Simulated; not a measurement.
input.yaml

```yaml
crystal:
  lattice:
    - [5.7065619619, 0.0, 0.0]
    - [-2.853280981, 4.9420276273, 0.0]
    - [0.0, 0.0, 3.3536636316]
  atoms:
    - { symbol: Bi, position: [0.0, 1.0, 0.0] }
    - { symbol: Bi, position: [0.3333333333, 0.6666666667, 0.5] }
    - { symbol: Bi, position: [0.6666666667, 0.3333333333, 0.5] }
hamiltonian:
  xc: r2scan
  pseudopotentials:
    kind: paw
    paw:
      Bi: "pseudopotentials/Bi.paw"
basis:
  ecutwfc: 500
  fft_grid_basis: typed
kpoints:
  mp_grid: { grid: [9, 9, 12], shift: [0, 0, 0] }
magnetization:
  spin_polarized: false
scf:
  occupations: { method: fermi_dirac, width: 0.1 }
```

Terminal output

```
Engine: dft, x86_64-unknown-linux-gnu
Pseudopotentials: kind: paw
Pseudopotential: Bi, paw, valence charge 15, recommended cutoff 500 eV (meta_gga) 
Functional definition: r2SCAN
  parameter k0 = 0.174
  parameter k1 = 0.065
  parameter a1 = 4.9479
  exchange = r2scan_x(k0 = k0, k1 = k1, a1 = a1)
  correlation = r2scan_c
Crystal: 3 atoms, lattice volume = 94.580 Å³
Basis set: ecut = 500 eV, 2377 PW (Γ), exchange–correlation on 180×180×100 points (64 copies of the dense FFT grid, shifted against one another)
Bands: 27, of which v1, the nominal top of the filled ones, is band 23 counted from 1 (22 counted from 0)
Symmetry: 24 space group operations
Space group: P6/mmm (ITA 191), of the structure as read, at distance tolerance 4.6e-5 Å
k-points: 84 of 972
Non-local potential: Bi, projectors of the file, l = 0: 2, l = 1: 2, l = 2: 2, l = 3: 2
PAW form: soft (Blöchl's): semilocal exchange-correlation on the pseudo side does not see the compensation charge
PAW frozen core: Bi, regenerated for the run's functional (the file was generated under x = pbe(κ = 0.804, μ = 0.2195149727645171), c = pbe(β = 0.06672455060314922))
PAW one-centre angular grid: Bi, 590 points (default); XC on 160 Gauss nodes
Initial density: superposition of atomic densities (neutral atoms: chi_scale 0, normalization atom), corrected by the library's trained network
Initial wavefunctions: pseudopotential atomic-orbital guess
Functional: x = r2scan, c = r2scan; τ floored in thin density (d = 2e-4 eV/Å³)
SCF iter   1: F=—  HF=-37232.448187 eV  |F-HF|=—  |Δ(HF+E_count)|=         —  Δρ=3.37e-3  dr2=8.73e-3  dr2_τ=6.20e-4  ethr=1.77e-3  ⟨swp⟩=6.2  Hψ=9845  notcnv=0
SCF iter   2: F=—  HF=-37232.465316 eV  |F-HF|=—  |Δ(HF+E_count)|=   1.71e-2  Δρ=1.93e-3  dr2=3.59e-3  dr2_τ=1.18e-4  ethr=1.94e-5  ⟨swp⟩=2.8  Hψ=5210  notcnv=0
SCF iter   3: F=—  HF=-37232.467566 eV  |F-HF|=—  |Δ(HF+E_count)|=   2.25e-3  Δρ=4.87e-4  dr2=2.99e-4  dr2_τ=8.76e-6  ethr=7.98e-6  ⟨swp⟩=3.0  Hψ=4555  notcnv=0
SCF iter   4: F=—  HF=-37232.467787 eV  |F-HF|=—  |Δ(HF+E_count)|=   2.21e-4  Δρ=1.57e-4  dr2=2.80e-5  dr2_τ=4.88e-7  ethr=6.64e-7  ⟨swp⟩=2.4  Hψ=3498  notcnv=0
SCF iter   5: F=—  HF=-37232.467795 eV  |F-HF|=—  |Δ(HF+E_count)|=   8.44e-6  Δρ=2.85e-5  dr2=9.30e-7  dr2_τ=2.48e-8  ethr=6.23e-8  ⟨swp⟩=2.0  Hψ=2990  notcnv=0
SCF iter   6: F=-37232.467796 eV  HF=-37232.467796 eV  |F-HF|=3.29e-8  |Δ(HF+E_count)|=   7.43e-7  Δρ=7.12e-6  dr2=3.81e-8  dr2_τ=3.55e-9  ethr=2.22e-10  ⟨swp⟩=3.5  Hψ=6408  notcnv=0
SCF 1 converged in 6 iterations: F = -37232.467796 eV  dr2 = 3.81e-8
SCF converged after 6 iterations
Free energy (F): -37232.467796 eV
Harris-Foulkes:  -37232.467796 eV  (|F-HF|=3.29e-8)
Internal energy: -37232.406432 eV  (E = F + TS)
E sigma→0 (E₀):  -37232.437114 eV
Entropy (-TS):   -0.061364 eV (-20.455 meV/atom)
Fermi energy:    11.429629 eV
--- Per-component energies (eV) ---
  E_band       = -286.607877
  E_kinetic    = 902.687105
  E_local      = -4244.724098  (includes V_loc(G=0)·N_el)
  E_nonlocal   = 1683.620038
  E_hartree    = 1347.608389
  E_xc         = -421.824642
  E_vxc        = -468.732706  (∫ρ·V_xc dr)
  E_paw        = -32065.968370  (= ΣΔE_a)
  E_vpaw       = -887.312883  (= ΣTr[D̂ρ^β])
  E_aug_tail   = -0.000830  (compensation charges beyond the density's cutoff)
  E_vtau       = 32.645529  (kinetic-family band-sum trace: ∫τ·v_τ [+ j·A + Jᵃ·Aᵃ] dr)
  E_ewald      = -4436.430667
  E_core_change = 2.626642  (= ΣΔE_core)
  E_smearing   = -0.061364  (= −TS)
  E_closure    = -0.000000  (closes the sum)
  Σ components = -37232.467796   (vs F -37232.467796, Δ=0.00e0)
```

Launched by

```sh
dft run input.yaml --threads 1 --pin off --max-ram 3584MiB --backend cpu --events-out ev --progress --plain --runs-dir out
```

On 1 thread of Intel(R) Xeon(R) Platinum 8259CL CPU @ 2.50GHz (Skylake/Cascade Lake) (shared host) this took about 33 s of wall time and 32 s of CPU time.
